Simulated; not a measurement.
The calculation used DFT PBE, scalar-relativistic, plane waves, PAW. Settings: cutoff 420 eV, Γ-centred meshes spaced at most about 0.3 Å⁻¹, and about 0.25 Å⁻¹ or finer for metals (2π included), Gaussian smearing. No spin polarisation in the final relaxations.

All energies are static (0 K, no zero-point motion).

Compare these two cells of SnPb3S4, each relaxed at this level.

A.

```
CELL_PARAMETERS angstrom
-2.98644 2.98644 5.97206
2.98644 -2.98644 5.97206
2.98644 2.98644 -5.97206
ATOMIC_POSITIONS crystal
Sn 0.50000 0.50000 0.00000
Pb 0.75000 0.25000 0.50000
Pb 0.25000 0.75000 0.50000
Pb 0.00000 0.00000 0.00000
S 0.00000 0.50000 0.50000
S 0.74589 0.74589 0.00000
S 0.50000 0.00000 0.50000
S 0.25411 0.25411 0.00000
```

B.

```
CELL_PARAMETERS angstrom
4.22328 0.00000 0.00000
0.00000 4.22328 0.00000
0.00000 0.00000 11.94516
ATOMIC_POSITIONS crystal
Sn 0.50000 0.50000 0.50000
Pb 0.00000 0.00000 0.25171
Pb 0.00000 0.00000 0.74829
Pb 0.50000 0.50000 0.00000
S 0.00000 0.00000 0.00000
S 0.50000 0.50000 0.25441
S 0.00000 0.00000 0.50000
S 0.50000 0.50000 0.74559
```

Problem. Which arrangement of the elements on these sites is preferred, and by what margin?

Solution. They are level within the accuracy (under 1 meV/atom apart). The two share one framework of sites and differ in which element sits where. A has Sn and Pb ordered on rock salt sites, space group I4/mmm (No. 139), 26.6 Å³/atom and no gap on its mesh; B has Sn and Pb ordered on rock salt sites, space group P4/mmm (No. 123), 26.6 Å³/atom and no gap. Counting S atoms around Pb and Sn (those within 1.25 times the shortest such distance or 1.15 times the sum of covalent radii; the shortest distance is added where it is long for a bond), A and B both have Sn 6 from 2.9 Å, Pb 6 from 3.0 Å. In A, Sn has 6 S at 2.94–2.99 Å; Pb on a site of symmetry -4m2 has 6 S at 2.99 Å; S on a site of symmetry mmm has 4 Pb at 2.99 Å and 2 Sn at 2.99 Å; 2 more sites not described. In B, around Sn lie 6 S at 2.93–2.99 Å; around Pb on a site of symmetry 4mm lie 6 S at 2.97–3.01 Å; S on a site of symmetry 4/mmm has 6 Pb at 2.99–3.01 Å; 3 more sites not described. Both come from invented guesses.

These runs have no spin–orbit coupling, which can matter for Pb. The zero gap of P4/mmm may come from the functional, which often closes small gaps. Cells relaxed within their symmetry can be saddle points.

Time and hardware: of two of the runs behind this (PBE cell relaxation; inputs of 8 atoms), the shorter needed 3 min of wall time and the longer 5.1 min, on one thread of Intel Xeon at 2.5 GHz (Skylake/Cascade Lake). Launch command: `dft run input.yaml --threads 1 --pin off --max-ram 2560MiB --backend cpu --events-out ev --progress --plain --runs-dir out`. The hosts were shared, so the times are rough. The program was a development build.
